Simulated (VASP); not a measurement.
**B9HN10: single point with LDA**

Slab: B9HN10, a slab with vacuum.

```xyz
20
Lattice="7.5300 0.0000 0.0000 -3.7650 6.5212 0.0000 0.0000 0.0000 12.0000" Properties=species:S:1:pos:R:3 pbc="T T T"
B     0.0610   -0.0749    1.0377
B    -1.2569    2.1923    1.0692
B    -2.4949    4.3016    0.9866
B     2.5747   -0.0195    0.9899
B     1.2575    2.1308    1.0008
B    -0.0024    4.3018    0.9893
B     4.9048   -0.0359    1.0551
B     3.7602    2.0604    1.0126
B     2.4952    4.2917    1.0047
N     1.2556    0.6807    0.9865
N    -0.0019    2.8517    1.0078
N    -1.2485    5.0166    0.9776
N     3.8012    0.6931    0.2412
N     2.4979    2.8471    0.9992
N     1.2459    5.0157    1.0123
N     6.2726    0.6822    1.3158
N     5.0287    2.8507    1.0274
N     3.7652    5.0234    0.9979
N     3.7352    0.6659    1.8043
H     6.2739    0.6560    2.3543
```

The cell was built by a generator and needn't be a form met in nature.

- Program: VASP 6.6.1
- Task: single point
- Functional: LDA
- Potentials or basis: VASP PAW LDA potentials, release 64 (B, N, H)
- Cutoff: 520 eV
- k mesh: 2 × 2 × 1
- Occupations: gaussian, width 0.05 eV
- Spin: no spin polarisation

```json
{
  "Largest force": "0.179 eV/Å",
  "Band gap on the k mesh": "3.75 eV, indirect (least direct gap 3.81 eV)"
}
```

Forces in eV/Å, atoms in the order of the input:
```
B    0.001  0.002 -0.012
B    0.001 -0.003 -0.011
B   -0.003  0.000  0.004
B   -0.035 -0.016 -0.003
B    0.005 -0.006 -0.004
B    0.003 -0.002 -0.001
B    0.061 -0.023 -0.009
B    0.008  0.049  0.003
B    0.000  0.010  0.004
N   -0.002  0.002 -0.001
N   -0.004  0.000  0.000
N    0.000  0.004  0.002
N   -0.001 -0.005 -0.176
N   -0.002 -0.002 -0.006
N    0.005 -0.002  0.001
N   -0.012 -0.007 -0.044
N   -0.004 -0.013  0.001
N   -0.006 -0.006 -0.002
N   -0.012  0.019  0.177
H   -0.003 -0.004  0.078
```

Levels at points of the mesh, in eV from the valence-band top:
```tsv
k point	band 35	band 36	band 37	band 38	band 39	band 40	band 41	band 42	band 43	band 44
(0.00, 0.00, 0.00)	-1.77	-1.65	-0.76	-0.31	-0.22	4.00	4.43	4.59	4.77	5.76
(0.50, 0.00, 0.00)	-2.24	-1.88	-1.28	-0.15	-0.06	3.75	4.18	4.71	4.88	5.08
(0.00, 0.50, 0.00)	-2.35	-1.85	-1.34	-0.62	-0.05	4.14	4.21	4.50	4.96	5.26
(0.50, 0.50, 0.00)	-2.27	-1.47	-1.26	-0.71	0.00	4.19	4.34	4.57	4.93	5.15
```

It took 4.9 min on 1 thread of Intel(R) Xeon(R) Platinum 8259CL CPU @ 2.50GHz (Skylake/Cascade Lake) (shared host), peak memory 0.48 GiB.

Caveat: the k mesh is coarse (spacing up to 0.48 Å⁻¹), so the values aren't converged. Expect the measured gap to be larger: semilocal functionals such as LDA lack the derivative discontinuity.
